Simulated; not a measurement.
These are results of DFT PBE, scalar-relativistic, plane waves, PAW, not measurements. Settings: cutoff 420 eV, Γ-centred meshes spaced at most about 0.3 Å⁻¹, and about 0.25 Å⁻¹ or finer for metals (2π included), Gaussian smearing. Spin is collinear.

Each guess is relaxed in cell and atoms at zero pressure, on a coarse mesh first where it starts far from rest and then on a converged one. The steps can't lower the symmetry of the start, but it can rise. Energies are static (0 K, no zero-point motion).

Two unrelaxed guesses for ZrPdSe3:

A.

```yaml
crystal:
  lattice:
    - [4.83750, 0.00000, 0.00000]
    - [0.00000, 4.83750, 0.00000]
    - [0.00000, 0.00000, 4.83750]
  atoms:
    - { symbol: Zr, position: [0.50000, 0.50000, 0.50000] }
    - { symbol: Pd, position: [0.00000, 0.00000, 0.00000] }
    - { symbol: Se, position: [0.50000, 0.50000, 0.00000] }
    - { symbol: Se, position: [0.00000, 0.50000, 0.50000] }
    - { symbol: Se, position: [0.50000, 0.00000, 0.50000] }
```

B.

```yaml
crystal:
  lattice:
    - [4.79845, 0.00000, 0.00000]
    - [0.00000, 4.79845, 0.00000]
    - [0.00000, 0.00000, 4.79845]
  atoms:
    - { symbol: Zr, position: [0.00000, 0.00000, 0.00000] }
    - { symbol: Pd, position: [0.50000, 0.50000, 0.50000] }
    - { symbol: Se, position: [0.50000, 0.00000, 0.00000] }
    - { symbol: Se, position: [0.00000, 0.50000, 0.00000] }
    - { symbol: Se, position: [0.00000, 0.00000, 0.50000] }
```

Question: Which guess leads to the lower structure, and by how much?

Answer: Both fall into one structure. A: Pm-3m at 22.6 Å³/atom → Pm-3m (cubic perovskite type) at 27.8 Å³/atom; B: Pm-3m at 22.1 Å³/atom → Pm-3m (cubic perovskite type) at 27.8 Å³/atom. Conventional cell: a = 5.179 Å. Around Zr lie 6 Se at 2.59 Å; Pd is surrounded by 12 Se at 3.66 Å (long contacts); Se is surrounded by 2 Zr at 2.59 Å, 4 Pd at 3.66 Å and 8 Se at 3.66 Å.

```
CELL_PARAMETERS angstrom
5.17906 0.00000 0.00000
0.00000 5.17906 0.00000
0.00000 0.00000 5.17906
ATOMIC_POSITIONS crystal
Zr 0.00000 0.00000 0.00000
Pd 0.50000 0.50000 0.50000
Se 0.50000 0.00000 0.00000
Se 0.00000 0.50000 0.00000
Se 0.00000 0.00000 0.50000
```

Ends held by symmetry can be saddle points. This end isn't the lowest form computed: that has space group P4mm (No. 99) and lies 0.44 eV/atom below it. Another magnetic order may lie lower. Some candidate types were left out of the draw beforehand, so a known form may be missing.
